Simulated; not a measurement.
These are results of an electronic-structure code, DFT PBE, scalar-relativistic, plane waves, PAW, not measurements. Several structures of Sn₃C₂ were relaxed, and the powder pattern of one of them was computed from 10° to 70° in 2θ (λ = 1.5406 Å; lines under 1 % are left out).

Cu Kα1 powder pattern (kinematic, no thermal factors).
| 2θ (°) | relative intensity |
| --- | --- |
| 12.08 | 14 |
| 18.16 | 7 |
| 24.29 | 52 |
| 30.50 | 41 |
| 35.87 | 100 |
| 36.41 | 44 |
| 36.79 | 4 |
| 37.98 | 9 |
| 40.49 | 3 |
| 43.21 | 3 |
| 43.80 | 55 |
| 47.78 | 77 |
| 52.33 | 6 |
| 56.51 | 6 |
| 57.37 | 5 |
| 63.47 | 5 |
| 64.47 | 18 |
| 64.82 | 7 |
| 65.87 | 1 |
| 68.77 | 20 |
| 69.97 | 14 |

Task: Which structure gives it?
1.

Space group P-3m1 (No. 164). a = 3.496 Å, b = 3.496 Å, c = 9.339 Å, α = 90.00°, β = 90.00°, γ = 120.00°
| atom | site | symmetry | x | y | z |
| --- | --- | --- | --- | --- | --- |
| Sn | 2d | 3m. | 0.3333 | 0.6667 | 0.2064 |
| Sn | 1b | -3m. | 0.0000 | 0.0000 | 0.5000 |
| C | 2c | 3m. | 0.0000 | 0.0000 | 0.0721 |

2.

Space group P-6m2 (No. 187). a = 2.888 Å, b = 2.888 Å, c = 14.645 Å, α = 90.00°, β = 90.00°, γ = 120.00°
```csv
atom,site,symmetry,x,y,z
Sn,1d,-6m2,0.3333,0.6667,0.5000
Sn,2h,3m.,0.3333,0.6667,0.2898
C,1a,-6m2,0.0000,0.0000,0.0000
C,1c,-6m2,0.3333,0.6667,0.0000
```

3.

Space group P4/mbm (No. 127). a = 8.078 Å, b = 8.078 Å, c = 3.379 Å, α = 90.00°, β = 90.00°, γ = 90.00°
| atom | site | symmetry | x | y | z |
| --- | --- | --- | --- | --- | --- |
| Sn | 4h | m.2m | 0.3083 | 0.8083 | 0.5000 |
| Sn | 2a | 4/m.. | 0.0000 | 0.0000 | 0.0000 |
| C | 4g | m.2m | 0.0564 | 0.4436 | 0.0000 |

Result: 2. Its strongest line, at 2θ = 35.87°, has d = λ/(2 sin θ) = 2.501 Å and is the (1 0 0) reflection of the conventional P-6m2 cell with a = 2.888 Å, c = 14.645 Å. The others have their strongest lines at 31.0° (1); 34.6° (3).

The cells needn't be stable.
